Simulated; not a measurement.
input.yaml

```yaml
crystal:
  lattice:
    - [0.0, 2.0707127538, 2.0707127538]
    - [2.0707127538, 0.0, 2.0707127538]
    - [2.0707127538, 2.0707127538, 0.0]
  atoms:
    - { symbol: Ta, position: [0.0, 0.0, 0.0] }
hamiltonian:
  xc: lda
  pseudopotentials:
    kind: paw
    paw:
      Ta: "pseudopotentials/Ta.paw"
basis:
  ecutwfc: 420
  fft_grid_basis: typed
kpoints:
  mp_grid: { grid: [21, 21, 21], shift: [0, 0, 0] }
magnetization:
  spin_polarized: false
scf:
  occupations: { method: fermi_dirac, width: 0.1 }
output:
  write_density: true
  write_potential: true
  elf: true
  volumetric_format: npy
```

and its output:

```
Warning: the record states the generating functional pbe (its physics header spells it `PBE`), which answers neither for hamiltonian.xc's functional nor for the lda family's — results may be inconsistent (PPs are generated against a specific XC)
Engine: dft, aarch64-unknown-linux-gnu
Pseudopotentials: kind: paw
Pseudopotential: Ta, paw, valence charge 13, recommended cutoff 420 eV (normal) 
Functional definition: SPW92
  exchange = slater_x
  correlation = pw_c
Crystal: 1 atoms, lattice volume = 17.758 Å³
Basis set: ecut = 420 eV, 331 PW (Γ)
Bands: 11, of which v1, the nominal top of the filled ones, is band 7 counted from 1 (6 counted from 0)
Symmetry: 48 space group operations
Space group: Fm-3m (ITA 225), of the structure as read, at distance tolerance 2.6e-5 Å
k-points: 286 of 9261
Non-local potential: Ta, projectors of the file, l = 0: 3, l = 1: 2, l = 2: 2, l = 3: 1
PAW form: soft (Blöchl's): semilocal exchange-correlation on the pseudo side does not see the compensation charge
PAW frozen core: Ta, regenerated for the run's functional, and the local potential with it (the file was generated under x = pbe(κ = 0.804, μ = 0.2195149727645171), c = pbe(β = 0.06672455060314922))
PAW one-centre angular grid: Ta, 590 points (default); XC on 64 Gauss nodes
Initial density: superposition of atomic densities (neutral atoms: chi_scale 0, normalization atom), corrected by the library's trained network
Initial wavefunctions: pseudopotential atomic-orbital guess
Functional: x = slater, c = lda
SCF iter   1: F=—  HF=-9682.341306 eV  |F-HF|=—  |Δ(HF+E_count)|=         —  Δρ=4.40e-3  dr2=2.55e-3  ethr=1.77e-3  ⟨swp⟩=5.1  Hψ=17708  notcnv=0
SCF iter   2: F=—  HF=-9682.340555 eV  |F-HF|=—  |Δ(HF+E_count)|=   7.50e-4  Δρ=1.90e-3  dr2=2.61e-4  ethr=1.96e-5  ⟨swp⟩=1.7  Hψ=5824  notcnv=0
SCF iter   3: F=—  HF=-9682.340581 eV  |F-HF|=—  |Δ(HF+E_count)|=   2.60e-5  Δρ=4.56e-4  dr2=1.02e-5  ethr=2.01e-6  ⟨swp⟩=1.5  Hψ=3315  notcnv=0
SCF iter   4: F=—  HF=-9682.340586 eV  |F-HF|=—  |Δ(HF+E_count)|=   4.43e-6  Δρ=2.33e-5  dr2=3.24e-8  ethr=7.87e-8  ⟨swp⟩=1.1  Hψ=3234  notcnv=0
iter 5 did not close the SCF: its close was put off for the readings that it lacked (scf_convergence_deferred on its scf_iter line)
SCF iter   5: F=-9682.340586 eV  HF=-9682.340586 eV  |F-HF|=9.73e-10  |Δ(HF+E_count)|=   1.26e-8  Δρ=2.71e-6  dr2=1.15e-9  ethr=2.49e-10  ⟨swp⟩=2.7  Hψ=4979  notcnv=0
SCF iter   6: F=-9682.340586 eV  HF=-9682.340586 eV  |F-HF|=0.00e0  |Δ(HF+E_count)|=  5.60e-10  Δρ=3.51e-7  dr2=1.15e-11  ethr=8.81e-12  ⟨swp⟩=1.0  Hψ=9032  notcnv=0
SCF 1 converged in 6 iterations: F = -9682.340586 eV  dr2 = 1.15e-11
SCF converged after 6 iterations
Free energy (F): -9682.340586 eV
Harris-Foulkes:  -9682.340586 eV  (|F-HF|=0.00e0)
Internal energy: -9682.301437 eV  (E = F + TS)
E sigma→0 (E₀):  -9682.321011 eV
Entropy (-TS):   -0.039149 eV (-39.149 meV/atom)
Fermi energy:    18.991418 eV
--- Per-component energies (eV) ---
  E_band       = -103.398882
  E_kinetic    = 367.077006
  E_local      = -545.681275  (includes V_loc(G=0)·N_el)
  E_nonlocal   = 20.560512
  E_hartree    = 188.477642
  E_xc         = -217.041465
  E_vxc        = -204.331571  (∫ρ·V_xc dr)
  E_paw        = -8148.899144  (= ΣΔE_a)
  E_vpaw       = -117.979047  (= ΣTr[D̂ρ^β])
  E_aug_tail   = 0.000149  (compensation charges beyond the density's cutoff)
  E_ewald      = -1347.053765
  E_core_change = 0.258903  (= ΣΔE_core)
  E_smearing   = -0.039149  (= −TS)
  E_closure    = 0.000000  (closes the sum)
  Σ components = -9682.340586   (vs F -9682.340586, Δ=0.00e0)
--- Band table (eV; the first three rows and the last of 286) ---
  k-point 0: bands = ["-48.4423", "-14.3691", "-14.3691", "-14.3691", "10.6702", "19.3566", "19.3566", "19.3566", "22.5508", "22.5508", "31.3769"]
  k-point 1: bands = ["-48.4397", "-14.3988", "-14.3728", "-14.3728", "10.7681", "19.2717", "19.4041", "19.4041", "22.5020", "22.5020", "31.5802"]
  k-point 2: bands = ["-48.4324", "-14.4846", "-14.3835", "-14.3835", "11.0542", "19.0440", "19.5333", "19.5333", "22.3817", "22.3817", "32.1424"]
  k-point 285: bands = ["-48.2902", "-15.2084", "-15.1477", "-14.8251", "16.0248", "17.5706", "17.9456", "21.0724", "25.7782", "28.9201", "30.1473"]
```

Launched by

```sh
dft run input.yaml --threads 2 --pin off --max-ram 5120MiB --backend cpu --events-out ev --progress --plain --runs-dir out
```

On 2 threads of Arm Neoverse V2 (shared host) this took about 1.4 s of wall time and 2.6 s of CPU time.
